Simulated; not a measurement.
# Relaxing MnNi3

These are results of DFT PBE, scalar-relativistic, plane waves, PAW, not measurements. Cutoff 420 eV, Γ-centred k mesh, Gaussian smearing, collinear spin, first started from parallel moments.

The start puts MnNi3 on the A15 structure type (Pm-3n, No. 223), with Mn in place of Si, Ni in place of Cr, at a guessed volume.

```xyz
8
Lattice="4.5555 0.0000 0.0000 0.0000 4.5555 0.0000 0.0000 0.0000 4.5555" Properties=species:S:1:pos:R:3 pbc="T T T"
Mn    0.0000    0.0000    0.0000
Mn    2.2777    2.2777    2.2777
Ni    0.0000    2.2777    1.1389
Ni    0.0000    2.2777    3.4166
Ni    1.1389    0.0000    2.2777
Ni    3.4166    0.0000    2.2777
Ni    2.2777    3.4166    0.0000
Ni    2.2777    1.1389    0.0000
```

Cell and atoms relax at zero pressure; the relaxation can't lower the symmetry of the start.

Energies over the elements count from the elements' standard structures at the same level, with no empirical corrections.

Problem. What does it relax into?

Solution. It keeps Pm-3n (No. 223). The result has the A15 structure. Conventional cell: a = 4.537 Å. Around Mn lie 12 Ni at 2.54 Å; Ni has 2 Ni at 2.27 Å, 4 Mn at 2.54 Å and 8 Ni at 2.78 Å.

```cif
data_structure
_symmetry_space_group_name_H-M 'Pm-3n'
_symmetry_Int_Tables_number 223
_cell_length_a 4.5367
_cell_length_b 4.5367
_cell_length_c 4.5367
_cell_angle_alpha 90.000
_cell_angle_beta 90.000
_cell_angle_gamma 90.000
_cell_volume 93.37
loop_
_atom_site_label
_atom_site_type_symbol
_atom_site_symmetry_multiplicity
_atom_site_Wyckoff_symbol
_atom_site_fract_x
_atom_site_fract_y
_atom_site_fract_z
_atom_site_occupancy
Mn1 Mn 2 a 0.00000 0.00000 0.00000 1
Ni1 Ni 6 c 0.00000 0.50000 0.25000 1
```

Problem. What are its volume, energy, gap and moment?

Solution. The volume per atom is 11.67 Å³. The density is 8.22 g/cm³. The energy over the elements is 0.07 eV/atom and the gap on the 8×8×8 mesh is 0 eV (a metal). The net moment per atom is 1.23 μB and the largest site moment is 3.18 μB.

The final run used a 8×8×8 mesh on its 8-atom cell and 0.10 eV smearing. For metals, differences of a few meV/atom aren't resolved. A structure relaxed within its symmetry needn't be a true minimum. The steps took about 5 core-minutes in all.